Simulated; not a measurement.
# GaAs: the crystal squeezed far

One table from this session's results is given with a row withheld; the runs are named, their logs left out.

Method: DFT r²SCAN, with the methods named in each step.

## Starting point

The structure is cubic, space group Fm-3m (No. 225). The conventional cell has a = 5.330 Å, b = 5.330 Å, c = 5.330 Å, α = 90.00°, β = 90.00°, γ = 90.00°. Around Ga (site symmetry m-3m) lie 6 As at 2.67 Å. As (site symmetry m-3m) has 6 Ga at 2.67 Å as nearest neighbours.

Coordinates:

```xyz
2
Lattice="0.0000 2.6650 2.6650 2.6650 0.0000 2.6650 2.6650 2.6650 0.0000" Properties=species:S:1:pos:R:3 pbc="T T T"
Ga    0.0000    0.0000    0.0000
As    2.6650    2.6650    2.6650
```

Whether this phase is the stable one at these pressures isn't tested.

Atoms are numbered in the order of the input: Ga1, As2.

The first run:

The input, input.yaml:

```yaml
crystal:
  lattice:
    - [0.0, 2.665031949, 2.665031949]
    - [2.665031949, 0.0, 2.665031949]
    - [2.665031949, 2.665031949, 0.0]
  atoms:
    - { symbol: Ga, position: [0.0, 0.0, 0.0] }
    - { symbol: As, position: [0.5, 0.5, 0.5] }
kpoints:
  mp_grid: { grid: [15, 15, 15] }
  band_path:
    path:
      - [0.0, 0.0, 0.0]
      - [0.5, 0.0, 0.5]
      - [0.625, 0.25, 0.625]
      - [0.375, 0.375, 0.75]
      - [0.0, 0.0, 0.0]
      - [0.5, 0.5, 0.5]
      - [0.5, 0.25, 0.75]
      - [0.5, 0.0, 0.5]
    npoints: 14
scf:
  occupations: { method: fermi_dirac, width: 0.1 }
hamiltonian:
  xc: r2scan
  pseudopotentials: { kind: all_electron, lapw: { basis_error: 0.001 } }
output:
  forces: true
  stress: true
  eigenvalues: true
  populations: true
  dos: { projected: true, de: 0.2, e_range: [-14, 8] }
```

Run with:

```
$ dft run input.yaml --threads 1 --pin off --max-ram 2048MiB --backend cpu --events-out ev --progress --plain --runs-dir out
```

Among the steps run: The reference volume, LAPW; Volume scaled by 1, crystal datasets; Volume scaled by 0.94, LAPW; Volume scaled by 0.88, LAPW; Volume scaled by 0.8, LAPW; Volume scaled by 0.72, LAPW; Volume scaled by 0.64, LAPW; Volume scaled by 0.55, LAPW; Volume scaled by 0.55, crystal datasets.

One table of the session follows, with a row left open; its other results are not shown here.

| method | volume over the first | volume (Å³/atom) | pressure (GPa) |
| --- | --- | --- | --- |
| LAPW | 1 | 18.928 | 0.01 |
| LAPW | 0.94 | 17.792 | 5.88 |
| LAPW | 0.88 | 16.657 | 14.13 |
| LAPW | 0.8 | 15.142 | 30.69 |
| LAPW | 0.72 | 13.628 | 57.32 |
| LAPW | 0.64 | 12.114 | 101.26 |
| LAPW | 0.55 | 10.410 | 189.27 |
| PAW | 1 | 18.928 | 0.03 |
| PAW | 0.94 | 17.792 | 5.90 |
| PAW | 0.88 | 16.657 | 14.15 |
| PAW | 0.8 | 15.142 | 30.66 |
| PAW | 0.72 | ? | ? |
| PAW | 0.64 | 12.114 | 101.10 |
| PAW | 0.55 | 10.410 | 189.31 |
| PAW (cutoff 300 eV) | 0.64 | 12.114 | 100.80 |
| PAW (partial_waves polarizable) | 0.55 | 10.410 | 189.31 |
| crystal datasets | 1 | 18.928 | 0.01 |
| crystal datasets | 0.55 | 10.410 | 189.28 |

**Question.** Estimate the row for PAW, 0.72.

The run gave: volume (Å³/atom): 13.628; pressure (GPa): 57.22.

Caveats from the session: Rows by PAW come from runs of the same series that aren't printed here. A fit over so wide a range leans to the high pressures, so B₀ can be off by several per cent. Warnings in the runs' records: crystal datasets made, cutoff below recommended.

Run times: 19 timed runs behind this (inputs of 2 atoms) took 3.3 to 43 s of wall time each (median 26 s), on one thread of Intel Xeon Platinum 8488C (Sapphire Rapids). The hosts were shared, and the program was a development build.
